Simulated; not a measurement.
The cell is Al2InN3 as one 6-atom ordering (P3m1) on the zincblende lattice; cell and atoms were relaxed with r2SCAN. Space group P3m1 (No. 156), trigonal; conventional cell a = 3.227 Å, c = 8.024 Å, 12.06 Å³ an atom. Around Al lie 4 N at 1.85–1.96 Å; around Al lie 4 N at 1.89–1.95 Å; around In lie 4 N at 2.08–2.18 Å; around N lie 4 Al at 1.89–1.96 Å; around N lie 3 Al at 1.95 Å and 1 In at 2.18 Å; around N lie 1 Al at 1.85 Å and 3 In at 2.08 Å.

```xyz
6
Lattice="3.2267 0.0000 0.0000 -1.6133 2.7944 0.0000 0.0000 0.0000 8.0239" Properties=species:S:1:pos:R:3 pbc="T T T"
Al    0.0000    0.0000   -0.0810
Al    1.6133    0.9315    5.4550
In    0.0000    1.8629    2.7000
N     1.6133    0.9315    7.3414
N     0.0000    1.8629    4.8770
N     0.0000    0.0000    1.7732
```

The questions ask for values computed with an electronic-structure code on this geometry. Spin-unpolarised throughout. Whether this structure exists isn't addressed.

Question: What gap does PBE give, and where are the band edges?

Answer: The PBE gap is direct at Γ: 1.20 eV.

Question: How does the gap change from PBE to r2SCAN (12×12×4)?

Answer: r2SCAN gives a direct gap of 1.59 eV at Γ. The gap differs by +0.39 eV from PBE's.

Question: Estimate the gap with PBE0 on 6×6×2.

Answer: PBE0 gives a direct gap of 3.03 eV at Γ. The gap differs by +1.83 eV from PBE's.

Question: What are ε∞ and the Born charges with r2SCAN?

Answer: The clamped-ion dielectric constant comes out as 5.12 along x and y, 5.25 along z. Born charges, averaged over directions: Al +2.57 to +2.74, In +2.60, N -2.72 to -2.52 e.

The runs are scalar-relativistic, without spin-orbit coupling.

The meshes of the hybrids are coarse, so their gaps aren't converged to the digits shown.

Run times: 6 timed runs behind this (inputs of 6 atoms) needed 5.3 s to 2.7 min of wall time each (median 36 s), on 4 threads of Arm Neoverse V1. Among them: PBE band structure, 5.3 s; r2SCAN single point, 9.6 s; r2SCAN relaxation, 32 s; PBE relaxation, 40 s; PBE0 single point, 51 s. Launch command: `dft run input.yaml --threads 4 --pin off --max-ram 6451MiB --backend cpu --events-out ev --progress --plain --runs-dir out`. This isn't a like-for-like benchmark. The hosts were shared, so the times are rough. The program was a development build.
